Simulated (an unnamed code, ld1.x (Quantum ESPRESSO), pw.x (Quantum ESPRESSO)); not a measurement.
Equation-of-state test of one TM potential (W)

- Element: W (Z = 74)
- Generator: ld1.x (Quantum ESPRESSO) 7.5
- Type: norm-conserving Troullier–Martins (Kleinman–Bylander form)
- Functional: PBEsol
- Relativity: scalar-relativistic
- Frozen core: [Xe] 4f14
- Valence charge: 6
- Reference configuration: 5d4 6s1 6p1
- Partial waves: 6s (bound): rc 2.30 bohr; 5d (bound): rc 2.70 bohr; 6p (bound): rc 3.80 bohr
- Local potential: the p channel
- Core correction: none

Atomic tests: cutoffs needed: 25 Ry and 30 Ry (the cutoffs (Ry, on a coarse ladder) from which the occupation-weighted sum of valence levels, in a spherical-Bessel basis at the reference potential, stays within 10 and 1 mRy of its value at 400 Ry); ghost test: no extra level below or beside the all-electron valence levels (s, d, p, f tested) (spherical-Bessel basis up to 400 Ry, 20 bohr box); largest excitation error: -110 meV (all-electron minus pseudo) for 5d3 6s0 6p0, out of 7 test configurations.

Crystal test: bcc W in pw.x 7.5, no spin, 15³ k-points, Fermi–Dirac smearing 0.01 Ry, cutoffs 40/160 Ry. The reference is all-electron LAPW (unnamed code) with the same functional, mesh and smearing; V0 and B0 come from Birch–Murnaghan fits to the pressures at five volumes. Errors are pseudo minus all-electron; Δ is the rms difference of the E(V) curves that follow from these fits, minima aligned, over ±6 % about the mean V0. Mesh and smearing are coarse, so the numbers serve the comparison and aren't converged zero-temperature values; the lattice is a test structure that the element need not adopt.

All-electron: a0 = 3.155 Å (V0 = 15.70 Å³/atom), B0 = 321.1 GPa.

Question: How far does the potential miss the all-electron equation of state?

Answer: mean pressure error (GPa): +39.94. The pressure does not cross zero within the volumes sampled, so no fit is given. The largest radius (3.80 bohr) exceeds half the bond length (2.58 bohr), so the spheres overlap, which is one possible source of error among others. This is a poor potential for the solid.

```csv
V (Å³/atom),P all-electron (GPa),P pseudo (GPa)
14.903,18.56,65.64
15.295,8.81,51.90
15.687,0.22,39.77
16.079,-7.35,29.05
16.471,-14.00,19.57
```

Question: At the middle volume, how do free energy and pressure move when the wave cutoff is lowered (ecutrho kept at four times it)?

Answer:

```tsv
cutoff (Ry)	shift of F (meV/atom)	shift of P (GPa)
18	+1316.6	-56.81
24	+124.6	-8.92
32	+2.2	+0.01
```

The run at the middle volume (120 k-points, 6 iterations) took about 6.6 s on one core of a shared host (Neoverse-V1, 32 threads, 247 GiB, load 22).
